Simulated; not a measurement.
Free-standing sheet of AlAs (a trial structure of the honeycomb type), cell area 14.124 Å²:

```xyz
2
Lattice="4.0384 0.0000 0.0000 -2.0192 3.4974 0.0000 0.0000 0.0000 28.0000" Properties=species:S:1:pos:R:3 pbc="T T F"
Al    0.0000    2.3316   14.2299
As    2.0192    1.1658   13.7701
```

Computed with an electronic-structure code, DFT PBE+D3(BJ), scalar-relativistic, plane waves, PAW. Plane waves to 420 eV, a k mesh through Γ of 12×12×1 on the computed 2-atom cell and Gaussian smearing (0.02 eV); no spin polarisation. No periodic images along c.

In an external field along +c, atoms held, its energy changes by -18.118 meV a cell at +0.2 V/Å and by 7.828 meV at −0.2 V/Å.

Q: What dipole and polarisability along c does the sheet have?

A: ΔE = −pF − αF²/2. The odd part gives p = −[ΔE(+F) − ΔE(−F)]/(2F) = 0.0649 e·Å a cell (0.312 D; the two faces differ). The even part gives α = −[ΔE(+F) + ΔE(−F)]/F² = 0.2572 e·Å²/V.

Q: What thickness does that polarisability stand for?

A: α/(ε0·A) = 0.2572 × 180.95/14.124 = 3.30 Å. For a slab of thickness t and dielectric constant ε this equals t(1 − 1/ε), so it is the thickness over which the sheet would screen the field wholly.

Q: Predict the energy change at +0.35 V/Å.

A: −p·0.35 − α·0.35²/2 = -38.46 meV; the calculation gives -38.44 meV, so the response is still linear.

Wall time of the runs with 2 atoms in the input: PBE+D3(BJ) single point (3 runs), 16 to 19 s each; PBE+D3(BJ) cell relaxation, 69 s. They ran on one thread of Intel Xeon Platinum 8488C (Sapphire Rapids). The times give a sense of scale, and aren't a controlled comparison. The hosts were shared with other jobs. The program was a development build.
